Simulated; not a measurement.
# Charge transition levels of H started in the widest void in wurtzite CdSe

Supercell of 97 atoms (a = 12.907 Å, b = 14.903 Å, c = 14.042 Å, α = 90.00°, β = 90.00°, γ = 90.00°), the single k point (¼, ¼, ¼) without its symmetry partners, the program with PAW and plane waves, without spin–orbit coupling. Each charge state was relaxed with PBEsol; other functionals are single points on PBEsol atoms; where several starts ran, each row takes the lowest. The valence top and gap of the host come from its small cell on a dense mesh, with the band extrema sought between the mesh points, lined up by the mean potential. Energies hold the monopole and alignment terms (assumed dielectric constant 9.5) and put the Fermi level at the host's valence top.

PBEsol (host gap 0.54 eV):

```csv
charge,energy less that of q = +1 (eV),moment (μB),nearest atoms to the placed atom or the middle of the vacant sites (Å)
+1,0.000,0 (no spin),"Se 1.49, Cd 2.84, Cd 2.84, Cd 2.91"
0,1.660,1.0,"Cd 2.06, Cd 2.10, Se 2.58, Cd 3.12"
−1,2.288,0 (no spin),"Cd 2.08, Cd 2.11, Cd 2.17, Se 3.13"
```

(1) Where do the PBEsol transition levels lie? A level (q/q′) is [E(q′) − E(q)]/(q − q′).

HSE06 (host gap 1.61 eV):

```
charge  energy less that of q = +1 (eV)  moment (μB)  nearest atoms to the placed atom or the middle of the vacant sites (Å)
    +1                            0.000  0 (no spin)                                      Se 1.49, Cd 2.84, Cd 2.84, Cd 2.91
    −1                            3.346  0 (no spin)                                      Cd 2.08, Cd 2.11, Cd 2.17, Se 3.13
```

(2) Where do the HSE06 transition levels lie? A level (q/q′) is [E(q′) − E(q)]/(q − q′).

A level within a few tenths of an eV of an edge may be shallow, or near the edge only because that functional's gap is too small. A cell of this size at one k point can't place a shallow carrier.

Each state relaxed from few starts and may have missed a lower structure; the structure can change with the charge, also beyond the atoms listed.

A level outside the gap means that one of its two charge states isn't stable for a Fermi level in the gap, in this cell.

Answers

(1) Among the charges computed, from the valence top: (+1/−1) at 1.14 eV, above the gap. The state 0 is never the lowest among those computed.

(2) Among the charges computed, from the valence top: (+1/−1) at 1.67 eV, above the gap, across charges that are missing here (it is a level only if those are never the lowest).

In PBEsol, the proton-like state is the lowest of the computed charges throughout the gap, so interstitial hydrogen acts as a donor there. This fits the shallow-donor behaviour known for hydrogen's light analogue, muonium, in CdSe. The geometries follow the polarity of the host: H⁺ has no electrons of its own and binds to a lone pair on the Se anion at 1.49 Å, a normal Se–H bond. H⁻, with a filled 1s shell, sits among Cd cations at distances too long for ordinary Cd–H bonds, which suggests multicentre, largely ionic bonding.

The second electron costs less than the first in PBEsol, the negative-U order typical of hydrogen. Electron pairing and the move from anion to cation surroundings probably outweigh the repulsion between the electrons. From PBEsol to HSE06 the gap opens by more than the (+1/−1) level rises, leaving the level almost at the conduction edge. HSE06 therefore doesn't settle whether H⁻ could limit strong n-type doping. How much hydrogen the crystal would take up doesn't follow from these relative energies.

Cost: 13 of the runs behind this (inputs of 2 to 97 atoms) took 1.5 s to 4.5 min of wall time each (median 31 s), on 2 to 8 threads of Arm Neoverse V2 or Intel Xeon at 2.6 GHz (where recorded), plus one NVIDIA GB300 GPU for 11 of the runs. Of these: PBEsol single point (4 runs, 2 to 4 atoms), 1.5 to 31 s each on 2 to 8 threads, plus one NVIDIA GB300 GPU for 3 of the runs; PBEsol relaxation (2 runs, 97 atoms), 26 to 51 s each on one NVIDIA GB300 GPU, with 8 threads; HSE06 single point (6 runs, 2 to 97 atoms), 2.8 s to 4.5 min each on 2 to 8 threads, plus one NVIDIA GB300 GPU for 5 of the runs. Launch command of the longest: `dft run in.yaml --threads 8 --pin off --max-ram 118750MiB --runs-dir r --events-out ev --progress --plain --backend cuda --devices 0,`. The times give a sense of scale, and aren't a controlled comparison. Some machines were shared, so the times are rough. The program was a development build.
